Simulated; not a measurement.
Level of theory: DFT PBE, scalar-relativistic, plane waves, PAW. All cells share a 420 eV cutoff and Γ-centred k meshes spaced at most about 0.3 Å⁻¹ (about 0.25 or finer for metals, 2π included). No spin polarisation.

These are static total energies at zero pressure.

Two relaxed structures of TeW:

A.

```cif
data_structure
_symmetry_space_group_name_H-M 'P4/nmm:1'
_symmetry_Int_Tables_number 129
_cell_length_a 3.9026
_cell_length_b 3.9026
_cell_length_c 7.5034
_cell_angle_alpha 90.000
_cell_angle_beta 90.000
_cell_angle_gamma 90.000
_cell_volume 114.28
loop_
_atom_site_label
_atom_site_type_symbol
_atom_site_symmetry_multiplicity
_atom_site_Wyckoff_symbol
_atom_site_fract_x
_atom_site_fract_y
_atom_site_fract_z
_atom_site_occupancy
Te1 Te 2 c 0.50000 0.00000 0.73830 1
W1 W 2 a 0.50000 0.50000 0.00000 1
```

B.

```cif
data_structure
_symmetry_space_group_name_H-M 'P6_3/m'
_symmetry_Int_Tables_number 176
_cell_length_a 9.5573
_cell_length_b 9.5573
_cell_length_c 4.5624
_cell_angle_alpha 90.000
_cell_angle_beta 90.000
_cell_angle_gamma 120.000
_cell_volume 360.90
loop_
_atom_site_label
_atom_site_type_symbol
_atom_site_symmetry_multiplicity
_atom_site_Wyckoff_symbol
_atom_site_fract_x
_atom_site_fract_y
_atom_site_fract_z
_atom_site_occupancy
Te1 Te 6 h 0.72786 0.61164 0.25000 1
W1 W 6 h 0.05438 0.87173 0.25000 1
```

Task: Which form is favoured at zero pressure, and by what margin per atom?

Result: B is lower, by 0.31 eV/atom. A has space group P4/nmm (No. 129), 28.6 Å³/atom and no gap on its mesh; B has space group P6_3/m (No. 176), 30.1 Å³/atom and no gap. In A, Te has 4 W at 2.77 Å; around W lie 4 W at 2.76 Å and 4 Te at 2.77 Å. In B, around Te lie 4 W at 2.86–2.87 Å; W has 6 W at 2.69–2.76 Å and 4 Te at 2.86–2.87 Å. Both come from invented guesses.

Weakly bound directions are ill-defined at this level, which has no dispersion term (P4/nmm, P6_3/m), and this can change margins and order among such cells. Spin–orbit coupling, which can matter for Te and W, is left out. Cells relaxed within their symmetry can be saddle points.
